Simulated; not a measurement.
Level of theory: DFT PBE, scalar-relativistic, plane waves, PAW. All cells share a 420 eV cutoff and Γ-centred k meshes spaced about 0.3 Å⁻¹ or finer (0.25 for metals, 2π included). No spin polarisation.

Temperature and zero-point effects are left out.

Compare these two cells of Na2In2Sn3, each relaxed at this level.

A.

```yaml
crystal:
  lattice:
    - [3.16087, 1.82493, 6.08231]
    - [-3.16087, 1.82493, 6.08231]
    - [0.00000, -3.64986, 6.08231]
  atoms:
    - { symbol: Na, position: [0.40057, 0.40057, 0.40057] }
    - { symbol: Na, position: [0.60011, 0.60011, 0.60011] }
    - { symbol: In, position: [0.06544, 0.06544, 0.06544] }
    - { symbol: In, position: [0.76378, 0.76378, 0.76378] }
    - { symbol: Sn, position: [0.06964, 0.56502, 0.06964] }
    - { symbol: Sn, position: [0.06964, 0.06964, 0.56502] }
    - { symbol: Sn, position: [0.56502, 0.06964, 0.06964] }
```

B.

```yaml
crystal:
  lattice:
    - [6.30182, 0.00000, 0.00000]
    - [-3.15091, 5.45753, 0.00000]
    - [0.00000, 0.00000, 5.96004]
  atoms:
    - { symbol: Na, position: [0.33333, 0.66667, 0.50000] }
    - { symbol: Na, position: [0.66667, 0.33333, 0.50000] }
    - { symbol: In, position: [0.00000, 0.00000, 0.74699] }
    - { symbol: In, position: [0.00000, 0.00000, 0.25301] }
    - { symbol: Sn, position: [0.50000, 0.00000, 0.00000] }
    - { symbol: Sn, position: [0.00000, 0.50000, 0.00000] }
    - { symbol: Sn, position: [0.50000, 0.50000, 0.00000] }
```

Question: Which form is favoured at zero pressure, and by what margin per atom?

Answer: B is lower, by 21 meV/atom. A has space group R3m (No. 160), 30.1 Å³/atom and no gap on its mesh; B has space group P6/mmm (No. 191), 29.3 Å³/atom and no gap. Counting all near atoms (those within 1.25 times the shortest distance at each site; a plus sign parts nearer from farther groups; a slash parts the counts of unlike sites), A has Na 7+1/10+9, In 4+6/12+3, Sn 10 and B has Na 15, In 2+6, Sn 4+8. In A, Na on its first site is surrounded by 3 Sn at 3.52 Å, 1 Na at 3.64 Å and 6 In at 3.65–3.69 Å; around In on its first site lie 6 Sn at 3.51–3.58 Å, 3 Na at 3.65 Å, 3 In at 3.70 Å and 3 Na at 4.37 Å; around Sn lie 1 In at 3.11 Å, 4 Sn at 3.13–3.19 Å, 2 Na at 3.21 Å, 2 In at 3.51–3.58 Å and 1 Na at 3.52 Å; 2 more sites not described. In B, Na has 6 Sn at 3.49 Å, 3 Na at 3.64 Å and 6 In at 3.92 Å; In is surrounded by 2 In at 2.94–3.02 Å, 6 Sn at 3.49 Å and 6 Na at 3.92 Å; Sn is surrounded by 4 Sn at 3.15 Å, 4 Na at 3.49 Å and 4 In at 3.49 Å. Both come from trial cells of a structure search, whose lowest cell (P-4m2, 29.5 Å³/atom) lies 22 meV/atom below the lower of the two.

For metals, differences of a few meV/atom aren't resolved. Cells relaxed within their symmetry can be saddle points. Some structure types and database cells were kept out of the candidates from the start, so a known form may be missing.

Run times: 3 of the runs behind this (PBE cell relaxation; inputs of 7 atoms) took 97 s to 6.6 min of wall time each, on one thread of Arm Neoverse V1. Launch command: `dft run input.yaml --threads 1 --pin off --max-ram 2560MiB --backend cpu --events-out ev --progress --plain --runs-dir out`. The hosts were shared with other jobs. The program was a development build.
